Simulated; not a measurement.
W started on a Ga site in wurtzite GaN, 96 atoms, charge −1

The calculation used DFT, PBEsol, PAW, plane waves.

Command:

```sh
dft run in.yaml --threads 8 --pin off --max-ram 118750MiB --runs-dir r --events-out ev --progress --plain --backend cuda --devices 0, --max-vram 170GiB
```

The input less its lattice and atoms (starting moments on atoms near the defect: 2 μB in all):

```yaml
crystal:
  symmetry: { detect: false }
kpoints:
  mp_grid: { grid: [1, 1, 1], shift: [0.25, 0.25, 0.25] }
hamiltonian:
  xc: pbesol
total_charge: -1
magnetization:
  spin_polarized: true
scf:
  occupations: { method: fermi_dirac, width: 0.01 }
relax:
  f_tol: 0.03
  max_steps: 80
  escape_saddle: false
  adjacent_minimum: "off"
output:
  forces: true
  eigenvalues: true
  populations: true
  charged_corrections: { epsilon: 9.5 }
```

Start:

```xyz
96
Lattice="9.5482 0.0000 0.0000 0.0000 11.0254 0.0000 0.0000 0.0000 10.3712" Properties=species:S:1:pos:R:3 pbc="T T T"
Ga    1.5837    0.9352    2.5737
Ga    1.5750    0.9062    7.8080
Ga    0.0187    3.6337    2.6005
Ga    0.0159    3.7020    7.7825
Ga    4.7466    0.8816    2.6175
Ga    4.7782    0.9381    7.7332
Ga    3.1697    3.6491    2.5834
Ga    3.1888    3.6931    7.7821
Ga    1.6069    6.4434    2.5809
Ga    1.6085    6.4297    7.7765
Ga    0.0115    9.1776    2.5953
Ga    0.0040    9.1586    7.8122
Ga    7.9376    0.9235    2.5789
Ga    7.9445    0.9223    7.7605
Ga    6.3641    3.6841    2.5909
Ga    6.3886    3.7033    7.7816
Ga    4.7901    6.4038    2.5754
Ga    4.7876    6.4299    7.7881
Ga    3.1703    9.2144    2.6110
Ga    3.1550    9.2198    7.7681
Ga    7.9488    6.4065    2.6064
Ga    7.9933    6.4480    7.7889
Ga    6.3614    9.1480    2.6019
Ga    6.3966    9.1742    7.7843
Ga    0.0091    1.8316    5.1966
Ga    9.5241    1.8297    0.0072
Ga    3.1541    1.8195    5.1941
Ga    3.1863    1.8117   10.3376
Ga    1.6137    4.5874    5.1920
Ga    1.5702    4.5651    0.0458
Ga    0.0163    7.3292    5.2183
Ga    9.5345    7.3439   10.3574
Ga    6.3513    1.8228    5.1635
Ga    6.3642    1.8319   10.3449
Ga    4.7904    4.5605   10.3640
Ga    3.1877    7.3315    5.1659
Ga    3.1791    7.3555   10.3628
Ga    1.5973   10.0820    5.2165
Ga    1.5759   10.1316    0.0167
Ga    7.9789    4.5876    5.1630
Ga    7.9755    4.6147   10.3387
Ga    6.3713    7.3525    5.1933
Ga    6.3976    7.3572   10.3482
Ga    4.7744   10.0899    5.2002
Ga    4.7738   10.1318   10.3358
Ga    7.9706   10.0898    5.1794
Ga    7.9841   10.0525   10.3410
N     0.0233    1.8229    1.9377
N     0.0011    1.8306    7.1660
N     3.1595    1.8356    1.9609
N     3.2014    1.7998    7.1665
N     1.6231    4.5629    1.9158
N     1.5888    4.5816    7.1595
N     9.5385    7.3644    1.9532
N     0.0118    7.3309    7.1143
N     6.3576    1.8495    1.9845
N     6.3795    1.8363    7.1278
N     4.8087    4.5878    1.9364
N     4.7489    4.5643    7.1194
N     3.1603    7.3589    1.9070
N     3.1399    7.3716    7.1413
N     1.6251   10.0841    1.9537
N     1.5811   10.0908    7.1361
N     7.9750    4.5931    1.9194
N     7.9434    4.6138    7.1608
N     6.3895    7.3778    1.9530
N     6.3617    7.3499    7.1478
N     4.7781   10.0996    1.9622
N     4.7764   10.1369    7.1219
N     7.9525   10.1387    1.9353
N     7.9593   10.1045    7.1530
N     1.5768    0.9309    4.5348
N     1.5859    0.9196    9.7012
N     0.0040    3.6898    4.5342
N     9.5252    3.6705    9.7303
N     4.7626    0.8984    4.5674
N     4.7957    0.9366    9.7444
N     3.1897    3.7135    4.5537
N     3.1599    3.7255    9.7469
N     1.5797    6.3985    4.5077
N     1.5674    6.4310    9.7428
N     9.5169    9.1570    4.5679
N     0.0011    9.1593    9.7323
N     7.9567    0.9279    4.5333
N     7.9300    0.9192    9.7061
N     6.3571    3.7133    4.5304
N     6.3453    3.6727    9.7561
N     4.7941    6.4189    4.5409
N     4.7977    6.4683    9.7388
N     3.1863    9.2043    4.5354
N     3.1721    9.1715    9.7320
N     7.9383    6.4597    4.5455
N     7.9480    6.4413    9.6965
N     6.3864    9.1352    4.5651
N     6.3497    9.1926    9.7410
W     4.7721    4.5753    5.1700
```

Steps:

```
 step  energy less the first (eV)  largest force component (eV/Å)
start                       0.000                           1.271
    1                      -0.983                           0.746
    2                      -1.284                           0.759
    3                      -1.319                           0.467
    4                      -1.336                           0.060
    5                      -1.337                           0.041
    6                      -1.337                           0.013
```

End:

```xyz
96
Lattice="9.5482 0.0000 0.0000 0.0000 11.0254 0.0000 0.0000 0.0000 10.3712" Properties=species:S:1:pos:R:3 pbc="T T T"
Ga    1.5835    0.9083    2.5883
Ga    1.5845    0.9106    7.7845
Ga    9.5476    3.6710    2.5846
Ga    9.5482    3.6654    7.7893
Ga    4.7735    0.9147    2.5914
Ga    4.7751    0.9119    7.7861
Ga    3.1469    3.6502    2.5392
Ga    3.1789    3.6674    7.7795
Ga    1.5894    6.4315    2.5910
Ga    1.5875    6.4331    7.7868
Ga    9.5469    9.1824    2.5919
Ga    9.5475    9.1830    7.7826
Ga    7.9626    0.9095    2.5896
Ga    7.9619    0.9112    7.7852
Ga    6.3917    3.6561    2.5553
Ga    6.3722    3.6675    7.7821
Ga    4.7751    6.4662    2.5516
Ga    4.7754    6.4363    7.7792
Ga    3.1780    9.1942    2.5891
Ga    3.1819    9.1925    7.7859
Ga    7.9562    6.4316    2.5939
Ga    7.9590    6.4310    7.7883
Ga    6.3690    9.1958    2.5879
Ga    6.3660    9.1935    7.7845
Ga    0.0043    1.8330    5.1899
Ga    0.0018    1.8333    0.0023
Ga    3.1659    1.7804    5.2039
Ga    3.1853    1.8253   10.3605
Ga    1.5485    4.6041    5.2068
Ga    1.5900    4.5966   10.3590
Ga    9.5482    7.3519    5.1896
Ga    0.0021    7.3503    0.0046
Ga    6.3828    1.7878    5.2053
Ga    6.3699    1.8277   10.3674
Ga    4.7784    4.5921    0.0076
Ga    3.1551    7.3844    5.2061
Ga    3.1807    7.3526   10.3659
Ga    1.5833   10.0975    5.1900
Ga    1.5913   10.1029    0.0003
Ga    7.9971    4.6013    5.2072
Ga    7.9616    4.5950   10.3658
Ga    6.4014    7.3917    5.2046
Ga    6.3724    7.3513   10.3642
Ga    4.7765   10.1021    5.1894
Ga    4.7768   10.1020    0.0025
Ga    7.9680   10.1055    5.1892
Ga    7.9620   10.1032   10.3709
N     9.5476    1.8361    1.9530
N     9.5478    1.8347    7.1383
N     3.1779    1.8180    1.9420
N     3.1807    1.8307    7.1456
N     1.5800    4.5989    1.9394
N     1.5898    4.5921    7.1486
N     9.5464    7.3461    1.9557
N     9.5470    7.3469    7.1390
N     6.3677    1.8248    1.9513
N     6.3671    1.8306    7.1457
N     4.7712    4.5923    1.9960
N     4.7768    4.5899    7.0679
N     3.1737    7.3569    1.9492
N     3.1803    7.3517    7.1465
N     1.5860   10.1019    1.9503
N     1.5893   10.1017    7.1389
N     7.9622    4.5979    1.9483
N     7.9609    4.5921    7.1477
N     6.3744    7.3580    1.9463
N     6.3683    7.3533    7.1453
N     4.7728   10.1053    1.9531
N     4.7734   10.1041    7.1385
N     7.9609   10.1039    1.9495
N     7.9586   10.1033    7.1383
N     1.5833    0.9018    4.5403
N     1.5913    0.9149    9.7317
N     0.0017    3.6670    4.5368
N     0.0026    3.6706    9.7342
N     4.7771    0.9183    4.5455
N     4.7792    0.9129    9.7330
N     3.1157    3.6306    4.5168
N     3.1907    3.6733    9.7329
N     1.5966    6.4307    4.5462
N     1.5926    6.4333    9.7333
N     0.0012    9.1810    4.5435
N     0.0032    9.1841    9.7319
N     7.9707    0.9130    4.5414
N     7.9624    0.9150    9.7328
N     6.4124    3.6442    4.5401
N     6.3655    3.6725    9.7367
N     4.7803    6.4873    4.5371
N     4.7761    6.4258    9.7349
N     3.1823    9.1972    4.5421
N     3.1857    9.1891    9.7336
N     7.9557    6.4279    4.5490
N     7.9623    6.4311    9.7350
N     6.3726    9.2050    4.5394
N     6.3689    9.1882    9.7324
W     4.7494    4.5798    5.0349
```

Self-consistency was reached.

Time: 13 s of wall time on one NVIDIA GB200 with 8 processor threads, on a host shared with other runs; peak host memory 2.1 GiB.

How much energy did the relaxation gain, and which atom moved most?

1.34 eV in 6 steps, from a start with small random displacements; atom 96 (W) moved 0.14 Å, the median atom 0.03 Å (drift of the whole cell removed).

The moment started at 2 μB and ended at 2.0 μB; no other spin state is shown. The one k point has no symmetry partners, which can distort the end along one axis.
